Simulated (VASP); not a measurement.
# HfO₂: on-the-fly training of a machine-learned force field

HfO₂, Fm-3m (no. 225), 36 atoms in the cell. PBEsol, machine-learned force field (on-the-fly training); PAW potentials Hf, O (PBE set).

Atoms in the training cell: 36; Temperature the field is meant for (K): 300; Ensemble of the training: NpT, Langevin, temperature ramp.

## Input

INCAR:
```
SYSTEM = HfO2
PREC = Normal
ENCUT = 520
EDIFF = 1E-6
ISMEAR = 0
SIGMA = 0.05
ALGO = Normal
LREAL = Auto
LASPH = .True.
NELM = 80
NELMIN = 4
LWAVE = .False.
LCHARG = .False.
GGA = PS
KPAR = 4
NCORE = 2
IBRION = 0
NSW = 6000
POTIM = 1.5
TEBEG = 90
TEEND = 390
ISYM = 0
MDALGO = 3
LANGEVIN_GAMMA = 10 10
ISIF = 3
RANDOM_SEED = 30207 0 0
LANGEVIN_GAMMA_L = 5
PMASS = 100
ML_LMLFF = .True.
ML_MODE = train
NWRITE = 0
ML_MCONF = 600
ML_MB = 1200
```

KPOINTS:
```
k-points
0
Monkhorst-Pack
  2 2 2
```

POSCAR:
```
HfO2
1.0
    0.000000000000      5.115000000000      5.115000000000
    5.115000000000      0.000000000000      5.115000000000
    7.672500000000      7.672500000000      0.000000000000
Hf O
12 24
Direct
   -0.004520757727      0.001607424917     -0.007342830103
    0.004840514333     -0.003553635748      0.338990363100
    0.003029986721      0.005752954871      0.658509585775
   -0.015221952675      0.500754754270      0.012281057606
    0.016194526305      0.486185326370      0.335049350673
    0.002845822148      0.483509298398      0.664114936253
    0.496644978881     -0.005012291158     -0.001579591577
    0.492927297945      0.000158552400      0.337555127069
    0.492828117942     -0.012101119366      0.677937503474
    0.494737991469      0.503230862198     -0.004161572855
    0.507461720820      0.492093871661      0.328520654466
    0.493315078682      0.502037527412      0.662928352230
    0.374770709020      0.377866073765      0.239554942794
    0.392573218152      0.365832502151      0.580769730201
    0.381851782606      0.355224855194      0.914226896630
    0.363399677327      0.863275633075      0.258074756602
    0.380511044130      0.880773419586      0.577658990829
    0.379812410221      0.857296413673      0.919229981863
    0.880510551397      0.386483364016      0.239753683871
    0.889694638018      0.367835172880      0.592553388915
    0.871416883323      0.371467438836      0.925629666293
    0.881005082400      0.864343295721      0.256556837483
    0.877341310857      0.879804923663      0.581606489030
    0.877668201067      0.875174982847      0.913696375168
    0.124576464272      0.135931254709      0.076851485202
    0.118049113576      0.116906994404      0.411907703016
    0.111518375212      0.127091168735      0.756167743064
    0.127946110669      0.609680391823      0.084662562648
    0.129043187949      0.606919184752      0.418772717842
    0.124239538085      0.620536586643      0.750454098439
    0.630137673361      0.113799052122      0.090377609703
    0.620412289366      0.127185762050      0.405361537679
    0.625897966720      0.118656348921      0.751474402691
    0.620528228404      0.623374882771      0.080673726502
    0.622418547914      0.628759655639      0.415413224378
    0.607415490354      0.624096652222      0.765469775938
```

Commands:
```
cat potpaw_PBE.64/Hf/POTCAR potpaw_PBE.64/O/POTCAR > POTCAR
# POSCAR: the crystal's sites, moved at random by about 0.06 A along each axis
mpirun -np 8 vasp_std > vasp.out
cp ML_ABN ../ML_AB.train
cp ML_FFN ../ML_FF.train
```

## Result

- MD steps with a DFT calculation: 100
- MD steps: 6000
- Force error on the training data while learning (meV/Å): 31.4
- Energy error on the training data while learning (meV/atom): 0.359
- Last threshold of the force error (eV/Å): 0.0145

Errors on the training data as learning went on:

| MD step | Energy (meV/atom) | Forces (meV/Å) | Stress (kbar) |
|---|---|---|---|
| 1 | 0.181 | 54.6 | 294.43 |
| 3 | 0.058 | 67.1 | 0.05 |
| 5 | 0.034 | 37.2 | 0.08 |
| 7 | 0.049 | 28.9 | 0.13 |
| 9 | 0.061 | 26.8 | 0.24 |
| 11 | 0.048 | 25.2 | 0.47 |
| 13 | 0.085 | 25.4 | 0.66 |
| 64 | 0.264 | 23.9 | 1.26 |
| 87 | 0.210 | 25.9 | 1.54 |
| 109 | 0.156 | 25.5 | 1.02 |
| 1332 | 0.217 | 24.4 | 1.01 |
| 2113 | 0.235 | 25.2 | 1.17 |
| 3425 | 0.238 | 26.7 | 1.04 |
| 3809 | 0.263 | 28.3 | 1.04 |
| 3936 | 0.324 | 29.1 | 1.03 |
| 5068 | 0.393 | 30.5 | 1.05 |
| 5750 | 0.362 | 31.2 | 0.99 |

DFT calculations in each fifth of the run: 34, 13, 14, 21, 18.

ML_LOGFILE:
```
ML_LOGFILE 0.2.5

* MEMORY INFORMATION ********************

Estimated memory consumption for ML force field generation (MB):

Persistent allocations for force field  :    255.7
|
|-- CMAT for basis  :     28.4
|-- SINV for basis  :      7.3
|-- FMAT for basis  :    194.3
|-- DESC for basis  :      3.2
|-- DESC product matrix  :      3.8

Persistent allocations for ab initio data     :      1.9
|
|-- Ab initio data  :      1.8
|-- Ab initio data (new)  :      0.1

Temporary allocations for sparsification  :     99.1
|
|-- SVD matrices  :     99.1

Other temporary allocations  :     31.4
|
|-- Descriptors  :      9.3
|-- Regression  :     12.2
|-- Prediction  :      9.9

Total memory consumption  :    395.1

********************

* MACHINE LEARNING SETTINGS ********************

General settings
------------------------------------------------------------
Machine learning operation mode in strings (supertag)  :         train (I) ML_MODE
Machine learning operation mode  :             0     ML_ISTART
Machine learning force field type  :        kernel     ML_TYPE
Controls the verbosity of the output at each MD step when machine learning is used  :             1     ML_OUTPUT_MODE
[... 435 lines left out ...]

Program part                                         system clock (sec)       cpu time (sec)
---------------------------------------------------|--------------------|-------------------
Setup (file I/O, parameters,...)                   |              0.259 |              0.244
Descriptor and design matrix                       |             23.741 |             23.563
Sparsification of configurations                   |              1.136 |              1.118
Regression                                         |              1.593 |              1.570
Prediction                                         |            162.294 |            161.923
---------------------------------------------------|--------------------|-------------------
TOTAL                                              |            189.024 |            188.418

********************
```

Limits: These errors are on the data that the field was fitted to, not on fresh structures.

VASP 6.6.1 took 2336 s on 8 cores (Intel Xeon 6975P-C (Granite Rapids)), a shared host.
